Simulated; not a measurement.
Computed with an electronic-structure code, DFT PBE, scalar-relativistic, plane waves, PAW. All cells share a 420 eV cutoff and Γ-centred k meshes spaced at most about 0.3 Å⁻¹ (about 0.25 or finer for metals, 2π included). No spin polarisation.

These are static total energies at zero pressure.

Two relaxed structures of LiGe4N3:

A. Space group Pm (No. 6), monoclinic, a = 5.093 Å, b = 3.089 Å, c = 7.666 Å, β = 103.2°. Li is surrounded by 1 N at 2.22 Å; Ge on its first site is surrounded by 2 N at 2.05 Å; around Ge on its second site lie 4 N at 1.87–1.92 Å; Ge on its third site has 2 N at 2.01–2.10 Å; N on its first site has 1 Ge at 1.92 Å and 3 Ge at 2.09–2.10 Å; 3 more sites not described.

B. Space group R-3m (No. 166), trigonal, a = 3.057 Å, c = 38.564 Å. Li is surrounded by 6 N at 2.30 Å; Ge on its first site is surrounded by 3 N at 2.00 Å; around Ge on its second site lie 3 N at 2.23 Å; N on a site of symmetry 3m has 3 Ge at 2.00 Å and 3 Li at 2.30 Å; N on a site of symmetry -3m is surrounded by 6 Ge at 2.23 Å.

Question: Which is lower in energy, and by how much?

Answer: A is lower, by 63 meV/atom. A has space group Pm (No. 6), 14.7 Å³/atom and no gap on its mesh; B has space group R-3m (No. 166), 13.0 Å³/atom and no gap. Counting N atoms around Ge and Li (those within 1.25 times the shortest such distance or 1.15 times the sum of covalent radii; a slash parts the counts of unlike sites), A has Li 1, Ge 2/3/4 and B has Li 6, Ge 3. Even the lower one lies +0.11 eV/atom against the reference forms of the elements (uncorrected), a margin that errors in the energy of the gaseous reference can exceed. Both come from invented guesses.

No dispersion correction is applied, so the spacing and binding between layers, chains or molecules are poorly described (R-3m), and this can change margins and order among such cells. The zero gap of Pm, R-3m may come from the functional, which often closes small gaps. Cells relaxed within their symmetry can be saddle points.
